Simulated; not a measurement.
## What DFT gives for Be₄Co₃

```
CELL_PARAMETERS angstrom
2.59061 2.59979 -2.58004
-2.63550 2.71902 2.65437
2.53650 0.01472 2.54066
ATOMIC_POSITIONS crystal
Be 0.99173 0.00817 0.97627
Be 0.51885 0.50754 0.05612
Be 0.78170 0.27673 0.55819
Be 0.22571 0.80052 0.51344
Co 0.76677 0.79955 0.46532
Co 0.51848 0.00393 0.00392
Co 0.97630 0.49387 0.95986
```

Level: a composed functional ({exchange: r2scan, correlation: pbe}), no spin polarisation; 500 eV; 4×4×5 (shifted by 0.5, 0.5, 0.5 steps) mesh; gaussian occupations (width 0.0588 eV); the program, fixed geometry.

(1) Is the cell too large or too small?

(2) What happens at the Fermi level?

(3) Which atom feels the largest force, and which way?

Origin: a cell with a point defect, so it need not be a known compound. Caveats: no spin polarisation, so a magnetic state may lie lower; the k mesh is coarse if the cell is a metal; atoms or cell far from equilibrium.

Answers

(1) The pressure is -4.2 GPa (compression positive), so with the atoms held at these fractions the cell would first shrink; the forces are large, so a full relaxation may end otherwise. The principal stresses -12.3, -5.1, 4.7 GPa differ, so its shape would change too.

(2) It is a metal, with about 7.1 states/eV a cell as the mean within 0.25 eV of the Fermi level, mostly Co d (83 %).

(3) The largest is on Co7: 4.60 eV/Å, components (2.44, 2.93, 2.57). It makes 177° with the line to a nearest neighbour, Be3 at 1.82 Å, pointing away from it.

Time and hardware: the run behind this (7 atoms in its input) needed 21 s of wall time on one thread (processor not recorded). Command: `dft run input.yaml --threads 1 --pin off --max-ram 2560MiB --backend cpu --events-out ev --progress --plain --runs-dir out`. The program was a development build.
